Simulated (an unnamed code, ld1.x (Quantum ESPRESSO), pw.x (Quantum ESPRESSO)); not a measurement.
**From atom to crystal: ultrasoft potential for O**

* Element: oxygen (O)
* Generator: ld1.x (Quantum ESPRESSO) 7.5
* Type: ultrasoft
* Functional: PBE
* Relativity: scalar-relativistic
* Frozen core: [He]
* Valence charge: 6
* Reference configuration: 2s1.5 2p4.5
* Partial waves: 2s (bound): rcut 0.85, rcutus 1.00 bohr; 2s channel at 3.45 Ry: rcut 0.85, rcutus 1.00 bohr; 2p (bound): rcut 1.95, rcutus 2.40 bohr; 2p channel at -0.3 Ry: rcut 1.95, rcutus 2.40 bohr
* Local potential: all-electron potential smoothed inside 0.75 bohr (lloc = -1)
* Core correction: none
* Augmentation charge: built from norm-conserving waves at rcut, not smoothed further

Atomic tests: cutoffs needed: 18 Ry and 35 Ry (the cutoffs (Ry, on a coarse ladder) from which the occupation-weighted sum of valence levels, in a spherical-Bessel basis at the reference potential, stays within 10 and 1 mRy of its value at 400 Ry); ghost test: ghost state, extra bound levels that the all-electron valence spectrum of the same l lacks: p at -2.29 eV; a true bound ghost makes a file unfit for plane-wave use (spherical-Bessel basis up to 400 Ry, 20 bohr box); configuration tests: 1 of 7 tests not solved or not reliable.

Crystal test: bcc O in pw.x 7.5, no spin, 18³ k-points, Fermi–Dirac smearing 0.01 Ry, cutoffs 45/600 Ry. The reference is all-electron LAPW (unnamed code) with the same functional, mesh and smearing; V0 and B0 come from Birch–Murnaghan fits to the pressures at five volumes. Errors are pseudo minus all-electron; Δ is the rms difference of the E(V) curves that follow from these fits, minima aligned, over ±6 % about the mean V0. Mesh and smearing are coarse, so the numbers serve the comparison and aren't converged zero-temperature values; the lattice is a test structure that the element need not adopt. Spin polarisation is left out.

```
V (Å³/atom)  P all-electron (GPa)  P pseudo (GPa)
      7.368                 10.01           63.53
      7.562                  5.27           53.79
      7.756                  1.16           45.24
      7.950                 -2.41           37.74
      8.144                 -5.50           31.13
```

All-electron: a0 = 2.500 Å (V0 = 7.82 Å³/atom), B0 = 147.5 GPa.

Pseudopotential: mean pressure error (GPa): +44.58. The pressure does not cross zero within the volumes sampled, so no fit is given. The largest radius (2.40 bohr) exceeds half the bond length (2.04 bohr), so the spheres overlap, which is one possible source of error among others. This is a poor potential for the solid. Note: ghost state, extra bound levels that the all-electron valence spectrum of the same l lacks: p at -2.29 eV. A true bound ghost makes a file unfit for plane-wave use. Atomic configuration tests: 1 of 7 tests not solved or not reliable. The logarithmic derivative shows an extra or strongly shifted pseudo pole above the reference energy (p near -0.25 Ry).

At the middle volume, how do free energy and pressure move when the wave cutoff is lowered (ecutrho held at 600 Ry)?

```json
{"cutoff (Ry)": "20", "shift of F (meV/atom)": "+182.4", "shift of P (GPa)": "+1.21"}
{"cutoff (Ry)": "27", "shift of F (meV/atom)": "+87.9", "shift of P (GPa)": "+1.97"}
{"cutoff (Ry)": "36", "shift of F (meV/atom)": "+26.0", "shift of P (GPa)": "+0.39"}
```

Input at the middle volume:

```
&control
  calculation='scf', prefix='x', pseudo_dir='./', outdir='./tmp', tstress=.true., disk_io='none'
/
&system
  ibrav=0, nat=1, ntyp=1, ecutwfc=45, ecutrho=600, nbnd=10,
  occupations='smearing', smearing='fd', degauss=0.01
/
&electrons
  conv_thr=1e-09, mixing_beta=0.4, electron_maxstep=70
/
ATOMIC_SPECIES
O 1.0 O.UPF
CELL_PARAMETERS angstrom
  -1.24697937 1.24697937 1.24697937
  1.24697937 -1.24697937 1.24697937
  1.24697937 1.24697937 -1.24697937
ATOMIC_POSITIONS crystal
O 0.0000 0.0000 0.0000
K_POINTS automatic
18 18 18 0 0 0
```

```bash
pw.x < O.scf.in > O.scf.out
```

Lines of the output:

```
Message from routine setup:
     using ibrav=0 with symmetry is DISCOURAGED, use correct ibrav instead
     lattice parameter (alat)  =       4.0815  a.u.
     unit-cell volume          =      52.3401 (a.u.)^3
     number of electrons       =         6.00
     number of Kohn-Sham states=           10
     kinetic-energy cutoff     =      45.0000  Ry
     charge density cutoff     =     600.0000  Ry
     scf convergence threshold =      1.0E-09
     Exchange-correlation= PBE
     number of k points=   195  Fermi-Dirac smearing, width (Ry)=  0.0100
     iteration #  1     ecut=    45.00 Ry     beta= 0.40
     total energy              =     -30.90776704 Ry
     estimated scf accuracy    <       0.00378473 Ry
     iteration #  2     ecut=    45.00 Ry     beta= 0.40
     total energy              =     -30.90836100 Ry
     estimated scf accuracy    <       0.00117271 Ry
     iteration #  3     ecut=    45.00 Ry     beta= 0.40
     total energy              =     -30.90846730 Ry
     estimated scf accuracy    <       0.00043790 Ry
     iteration #  4     ecut=    45.00 Ry     beta= 0.40
     total energy              =     -30.90847201 Ry
     estimated scf accuracy    <       0.00000009 Ry
     iteration #  5     ecut=    45.00 Ry     beta= 0.40
     total energy              =     -30.90847226 Ry
     estimated scf accuracy    <       0.00000010 Ry
     iteration #  6     ecut=    45.00 Ry     beta= 0.40
     the Fermi energy is     6.1084 ev
!    total energy              =     -30.90847236 Ry
     estimated scf accuracy    <          1.3E-11 Ry
     smearing contrib. (-TS)   =      -0.00365005 Ry
     The total energy is F=E-TS. E is the sum of the following terms:
     one-electron contribution =      -0.88781030 Ry
     hartree contribution      =       4.34808224 Ry
     xc contribution           =      -6.56640716 Ry
     ewald contribution        =     -27.79868709 Ry
     convergence has been achieved in   6 iterations
          total   stress  (Ry/bohr**3)                   (kbar)     P=      452.45
     Message from routine punch:
     Nothing written, as per user request (disk_io='none')
```

The run at the middle volume (195 k-points, 6 iterations) took about 6.3 s on one core of a shared host (Neoverse-V1, 32 threads, 247 GiB, load 43).
